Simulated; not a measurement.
ZrAs: convergence with ecutfock ratio

The system is ZrAs.

```xyz
2
Lattice="2.9486 0.0000 0.0000 -1.4743 2.5535 0.0000 0.0000 0.0000 5.8101" Properties=species:S:1:pos:R:3 pbc="T T T"
Zr    0.0000    0.0000    2.2580
As    0.0000    0.0000    5.7292
```

The cell was built by a generator and needn't be a form met in nature.

| Quantity | Value |
| --- | --- |
| Program | unnamed code |
| Task | convergence study |
| Functional | PBE0 |
| Potentials or basis | built-in PAW |
| Cutoff | 420 eV |
| Density cutoff | 1680 eV |
| k mesh | 5 × 5 × 3 |
| Occupations | cold, width 0.05 eV |
| Spin | no spin polarisation |

These are the settings of the first run; the series varies ecutfock ratio, with any setting tied to it.

Hardware: 2 threads of Arm Neoverse V2, on a shared host.

```tsv
ecutfock ratio	energy less the tightest run, at zero smearing (meV/atom)	SCF cycles	CPU time (s)	peak memory (GiB)
1	2.54	44	22	0.67
2	0.01	43	25	0.76
3	0.00	43	26	0.8
4	0.00	44	28	0.89
```

Against the tightest run, the energy stays within 1 meV/atom from 2 on. The tightest run that finished is the yardstick and may itself not be fully converged.

Caveat, for the tightest run too: the k mesh is coarse (spacing up to 0.49 Å⁻¹), so the values aren't converged, least of all with exact exchange.
